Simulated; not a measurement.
**Guessed and relaxed cells of Zr₃PdSe₄**

The guess for Zr₃PdSe₄ was made by a generator: species swapped into a database cell of Mn3Ni4Sn (R-3m, No. 166), with Zr on the Mn sites, Se on the Ni sites and Pd on the Sn sites. Lengths were set from tabulated atomic sizes, so they are only a guess.

start.cif

```cif
data_structure
_symmetry_space_group_name_H-M 'R-3m:H'
_symmetry_Int_Tables_number 166
_cell_length_a 4.9548
_cell_length_b 4.9548
_cell_length_c 24.7066
_cell_angle_alpha 90.000
_cell_angle_beta 90.000
_cell_angle_gamma 120.000
_cell_volume 525.29
loop_
_atom_site_label
_atom_site_type_symbol
_atom_site_symmetry_multiplicity
_atom_site_Wyckoff_symbol
_atom_site_fract_x
_atom_site_fract_y
_atom_site_fract_z
_atom_site_occupancy
Zr1 Zr 6 c 0.33333 0.66667 0.91444 1
Zr2 Zr 3 b 0.66667 0.33333 0.83333 1
Pd1 Pd 3 a 0.00000 0.00000 0.00000 1
Se1 Se 6 c 0.66667 0.33333 0.95230 1
Se2 Se 6 c 0.33333 0.66667 0.79569 1
```

Theory: DFT PBE, scalar-relativistic, plane waves, PAW. Cutoff 420 eV, Gaussian smearing, Γ-centred meshes. Cell and atoms relax first on a coarse mesh, the cell is then made exact in the group found at 0.06 to 0.08 Å, and last on a converged mesh; the steps can't lower the symmetry of their start. No spin polarisation.

end.cif

```cif
data_structure
_symmetry_space_group_name_H-M 'R-3m:H'
_symmetry_Int_Tables_number 166
_cell_length_a 4.7368
_cell_length_b 4.7368
_cell_length_c 23.1654
_cell_angle_alpha 90.000
_cell_angle_beta 90.000
_cell_angle_gamma 120.000
_cell_volume 450.13
loop_
_atom_site_label
_atom_site_type_symbol
_atom_site_symmetry_multiplicity
_atom_site_Wyckoff_symbol
_atom_site_fract_x
_atom_site_fract_y
_atom_site_fract_z
_atom_site_occupancy
Zr1 Zr 6 c 0.33333 0.66667 0.92154 1
Zr2 Zr 3 b 0.66667 0.33333 0.83333 1
Pd1 Pd 3 a 0.00000 0.00000 0.00000 1
Se1 Se 6 c 0.66667 0.33333 0.95225 1
Se2 Se 6 c 0.33333 0.66667 0.79859 1
```

The symmetry stays R-3m (No. 166). The volume per atom shrinks by 14.3 %, from 21.9 to 18.8 Å³. The shortest distance goes from 2.93 Å (Zr–Se) to 2.75 Å (Zr–Se).

```json
{
 "Volume per atom": "18.76 Å³",
 "Density": "7.70 g/cm³",
 "Formation energy": "−1.028 eV/atom",
 "Gap on the 12×12×12 mesh of the 8-atom cell": "0.09 eV"
}
```

Formation energies are uncorrected and refer to the elements' standard structures at the same level.

The last run used Gaussian smearing of 0.01 eV. Kohn–Sham gaps at this level usually fall short of measured ones. The reference form of Se is held partly by dispersion forces, which this level lacks. Small gaps are read on the mesh alone, and bands can cross between its points. Symmetry constrained the relaxation, so the result can be a saddle point. Another cell of the same search, in P-6m2, lies 23 meV/atom lower, so this cell isn't the stable form at this level.

Run times: 3 of the runs behind this (PBE cell relaxation; inputs of 8 atoms) took 23 s to 10 min of wall time each, on one thread of Arm Neoverse V2. Launch command: `dft run input.yaml --threads 1 --pin off --max-ram 2560MiB --backend cpu --events-out ev --progress --plain --runs-dir out`. The hosts were shared, and the program was a development build.
